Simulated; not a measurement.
**NaBiF₆: reading a single point**

```
CELL_PARAMETERS angstrom
5.29596 0.00000 0.00000
-2.64798 4.58643 0.00000
0.00000 -3.05762 4.76680
ATOMIC_POSITIONS crystal
Na 0.50000 0.00000 0.50000
Bi 0.00000 0.00000 0.00000
F 0.39900 0.21400 0.24000
F 0.02600 0.42500 0.24000
F 0.81500 0.84100 0.24000
F 0.60100 0.78600 0.76000
F 0.97400 0.57500 0.76000
F 0.18500 0.15900 0.76000
```

Level: PBE, no spin polarisation; 420 eV; 6×6×6 Γ-centred mesh; fermi-dirac occupations (width 0.1 eV); the program, fixed geometry.

(1) What is the formation energy?

(2) What is the band gap?

(3) Which orbitals make up the band edges?

(4) Describe some of the short contacts.

(5) Give the Bader charges.

Origin: a known structure type with other elements, at an estimated volume, so it need not be a known compound. 

Results:

(1) -2.05 eV an atom against the elements' usual phases (free molecules for gases, crystals otherwise, with no correction for O₂ or N₂), so it is bound against them; other compounds may still compete. Relaxing would lower it.

(2) The gap is 4.09 eV, indirect (the least direct gap found is 4.19 eV). A semilocal functional usually gives too small a gap.

(3) Within 0.7 eV of the edges, the states project mainly on F p (99 %) below the gap and on F p (49 %) and Bi s (36 %) above it.

(4) Bi–F at 1.94 Å: least valence density 0.93 e/Å³ and ELF 0.26 there. Na–F at 2.43 Å: least valence density 0.09 e/Å³ and ELF 0.01 there, a closed-shell (ionic or weak) contact. These are pseudo-fields; inside the PAW spheres they differ from the all-electron ones.

(5) Bader charges in e: Na +0.92, Bi +3.00, F -0.65. In the mean Bi gives up most and F takes most.

Time and hardware: the run behind this (8 atoms in its input) needed 71 s of wall time on one thread (processor not recorded). The program was a development build.
